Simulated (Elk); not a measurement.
Eigenvalues along a path: a virtual crystal with nuclear charges 40.56

```
cell (Å)
  0.0000 2.0797 2.0797
  2.0797 0.0000 2.0797
  2.0797 2.0797 0.0000
atom  nuclear charge  fractional position
  1  40.56  0.0000 0.0000 0.0000
```

The cell is a prototype at a set volume, not relaxed; it needn't be the stable phase.

Level of theory: DFT with LDA, scalar-relativistic, in Elk 11.2.3 (with local patches); a Γ-centred 16×16×16 k mesh, Fermi–Dirac smearing of 0.082 eV, R·Kmax = 7.5, lmax = 8, sphere radii Z=40.56 2.57 bohr, no spin polarisation. all-electron APW+lo with Dirac cores.

This run: fcc structure.

Fractional nuclear charges stand for the mean of neighbouring elements (virtual-crystal approximation).

Elk's basis wasn't converged run by run.

Path points, in fractions of the reciprocal vectors: Γ (0.000, 0.000, 0.000), X (0.500, 0.000, 0.500), U (0.625, 0.250, 0.625), K (0.375, 0.375, 0.750), L (0.500, 0.500, 0.500), W (0.500, 0.250, 0.750). The distance column jumps between branches of the path. Levels in eV from the Fermi level; bands 5 to 10, counted from the lowest band of the run. The gap is zero.

```
# k(1/Å) point b5 b6 b7 b8 b9 b10
0.000 Γ -6.18 0.38 0.38 0.38 3.38 3.38
0.216 - -5.90 0.08 0.55 0.55 3.02 3.48
0.432 - -5.13 -0.66 1.06 1.06 2.11 3.75
0.647 - -4.15 -1.53 1.19 1.91 1.91 4.16
0.863 - -3.56 -2.34 1.06 3.03 3.03 4.66
1.079 - -3.75 -2.96 2.13 4.37 4.37 5.16
1.295 - -4.14 -3.34 3.56 5.55 5.72 5.72
1.511 X -4.31 -3.48 4.25 5.69 6.39 6.39
1.689 - -4.15 -3.32 3.43 5.28 6.28 7.36
1.867 - -3.76 -2.84 2.17 4.37 5.91 9.00
2.045 U -3.26 -2.15 1.02 3.40 5.32 9.19
2.970 K -3.26 -2.15 1.02 3.40 5.32 9.19
3.170 - -2.57 -1.49 -0.01 2.51 4.51 8.43
3.370 - -1.97 -1.26 -0.72 1.92 3.63 8.04
3.571 - -2.34 -1.09 -0.64 1.66 2.74 7.03
3.771 - -3.28 -1.10 0.16 1.75 1.94 5.48
3.971 - -4.33 -0.81 0.74 1.28 2.14 4.14
4.171 - -5.28 -0.32 0.78 0.79 2.67 3.48
4.372 - -5.94 0.16 0.48 0.52 3.17 3.37
4.572 Γ -6.18 0.38 0.38 0.38 3.38 3.38
4.790 - -5.90 0.15 0.51 0.51 3.26 3.26
5.008 - -5.15 -0.31 0.77 0.77 3.09 3.09
5.226 - -4.30 -0.47 0.79 0.79 3.43 3.43
5.444 - -3.89 0.18 0.52 0.52 4.34 4.34
5.662 - -3.89 0.25 0.25 1.30 5.28 5.28
5.880 L -3.93 0.14 0.14 1.88 5.70 5.70
6.058 - -3.74 -0.15 0.32 1.61 5.65 6.14
6.236 - -3.23 -0.84 0.82 0.97 5.47 7.17
6.414 - -2.53 -1.59 0.25 1.57 5.26 8.40
6.592 - -2.19 -1.78 -0.36 2.27 5.31 9.65
6.770 - -2.58 -1.16 -0.76 2.41 5.94 10.72
6.948 W -2.71 -0.90 -0.90 2.32 6.39 11.20
7.137 - -3.03 -1.98 0.39 2.87 6.40 10.15
7.326 - -3.64 -2.80 1.84 4.06 6.40 8.79
7.515 - -4.13 -3.31 3.31 5.20 6.39 7.32
7.704 X -4.31 -3.48 4.25 5.69 6.39 6.39
```

Cost: the Elk run behind this took 21 s on one thread of Arm Neoverse N1. Command: `OMP_NUM_THREADS=1 elk`. The host was shared with other jobs.
